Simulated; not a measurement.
GaSb (zincblende), relaxed with r2SCAN in a plane-wave code. The symmetry is F-43m (No. 216, cubic); conventional cell a = 6.132 Å, 28.82 Å³ an atom. Ga is surrounded by 4 Sb at 2.66 Å; Sb is surrounded by 4 Ga at 2.66 Å.

The axes x, y and z are those of this cell:
```
Ga Sb
1.0
     0.00000    3.06588    3.06588
     3.06588    0.00000    3.06588
     3.06588    3.06588    0.00000
Ga Sb
1 1
Direct
  0.00000 0.00000 0.00000
  0.25000 0.25000 0.25000
```

Unstrained: The r2SCAN gap is direct at Γ: 0.414 eV. HSE06 gives a direct gap of 0.772 eV at Γ. Meshes: r2SCAN 8×8×8, HSE06 6×6×6. Strains are changes of length per length, and xy shears are angles. After each strain the atoms were relaxed again with r2SCAN within the symmetry that the strain leaves, so tilts or polar shifts that break it weren't tested; points keep the names that they have in the unstrained zone. No spin polarisation and no zero-point or thermal motion.

**Question.** One strain changed the r2SCAN stress by xx +0.12, yy +0.12, zz -0.02, xy +2.19 GPa (compression positive) and the gap by -0.222 eV (r2SCAN), -0.243 eV (HSE06). Which kind of strain was it, and roughly how large?

**Answer.** Xy shear, engineering strain (angle) -4.98 %. The pattern of the stress gives the kind; the size needs the stiffness, so it is an estimate.

**Question.** Estimate what uniaxial -3.12 % along x, other directions held does to the gap.

**Answer.** r2SCAN: the gap goes from 0.414 to 0.524 eV (+0.110 eV); with r2SCAN the top three valence levels at Γ, degenerate before, become 1+2 from the top over 189 meV. HSE06: the gap goes from 0.772 to 0.897 eV (+0.125 eV). The r2SCAN energy rises by 7.8 meV an atom.

**Question.** Apply uniaxial -0.58 % along [111], other directions held. How far does the gap move, against the unstrained cell?

**Answer.** r2SCAN: the gap goes from 0.414 to 0.429 eV (+0.015 eV); with r2SCAN the top three valence levels at Γ, degenerate before, become 1+2 from the top over 44 meV. HSE06: the gap goes from 0.772 to 0.789 eV (+0.017 eV). The r2SCAN energy rises by 0.3 meV an atom.

Spin-orbit coupling is left out, which matters wherever the heavy atoms make up the band edges.

The meshes of the hybrids are coarse, so their gaps aren't converged to the digits shown.

The splittings at Γ are without spin-orbit coupling, which regroups them where it is of like size or larger.

Wall-clock times with 2 atoms in the input: r2SCAN single point (4 runs), 2.1 to 3.3 s each; HSE06 single point (4 runs), 30 to 38 s each. They ran on 4 threads of Arm Neoverse V2 (where recorded). Launch command of the longest: `dft run input.yaml --threads 4 --pin off --max-ram 4608MiB --backend cpu --events-out ev --progress --plain --runs-dir out`. This isn't a like-for-like benchmark. Some hosts were shared, so the times are rough. The program was a development build.
